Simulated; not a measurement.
The calculation used an electronic-structure code, DFT PBE, scalar-relativistic, plane waves, PAW. All cells share a 420 eV cutoff and Γ-centred k meshes spaced about 0.3 Å⁻¹ or finer (0.25 for metals, 2π included). No spin polarisation.

Relaxed structures of ZnH2I4, with energies over the first row. Coordination counts I atoms around H and Zn (those within 1.25 times the shortest such distance or 1.15 times the sum of covalent radii).

```json
{"#": "1", "form": "P1", "sites": "Zn 1a; H 1a, 1a; I 1a, 1a, 1a, 1a", "V (Å³/atom)": "36.4", "coordination": "Zn 4, H 1", "ΔE (meV/atom)": "0"}
{"#": "2", "form": "Pm", "sites": "Zn 1a; H 1b, 1b; I 1a, 1b, 1b, 1a", "V (Å³/atom)": "33.6", "coordination": "Zn 4, H 1", "ΔE (meV/atom)": "100"}
```

A further structure, relaxed alike:

```yaml
crystal:
  lattice:
    - [7.94961, 0.00000, 0.00000]
    - [0.00000, 4.31740, 0.00000]
    - [-1.98060, 0.00000, 7.74941]
  atoms:
    - { symbol: Zn, position: [0.42115, 0.00000, 0.43857] }
    - { symbol: H, position: [0.10376, 0.00000, 0.05160] }
    - { symbol: H, position: [0.77595, 0.50000, 0.80736] }
    - { symbol: I, position: [0.31395, 0.00000, 0.06648] }
    - { symbol: I, position: [0.79886, 0.50000, 0.01703] }
    - { symbol: I, position: [0.74646, 0.00000, 0.50050] }
    - { symbol: I, position: [0.25618, 0.50000, 0.51666] }
```

Question: Place it among the others.

Answer: It falls between rows 1 and 2, 10 meV/atom above row 1, with space group Pm (No. 6) and 38.0 Å³/atom. Counting I atoms around H and Zn, this cell and row 1 both have Zn 4, H 1. Zn has 1 I at 2.51 Å, 2 I at 2.68 Å and 1 I at 2.89 Å; H on its first site is surrounded by 1 I at 1.65 Å; H on its second site has 1 I at 1.64 Å and 2 I at 3.23 Å; I on its first site has 1 H at 1.65 Å and 1 Zn at 2.89 Å; 3 more sites not described.

No dispersion correction is applied, so the spacing and binding between layers, chains or molecules are poorly described (P1, Pm at 38.0 Å³/atom, Pm at 33.6 Å³/atom), and this can change margins and order among such cells. These runs have no spin–orbit coupling, which can matter for I. With hydrogen, zero-point motion can shift such differences by 10 meV/atom or more. With atoms moved at random, row 2 and the further cell went lower on a coarse mesh, which no converged run confirmed. With atoms moved at random, row 1 came back.

Wall-clock times, where recorded: PBE cell relaxation (3 runs, 7 atoms), 7.8 to 10 min each on one thread; PBE phonon run, 20 min on 3 threads. They ran on Arm Neoverse V2. Launch command of the longest: `dft run input.yaml --threads 3 --pin off --max-ram 7680MiB --backend cpu --events-out ev --progress --plain --runs-dir out`. Each time covers all that its run computed. The hosts were shared, and the program was a development build.
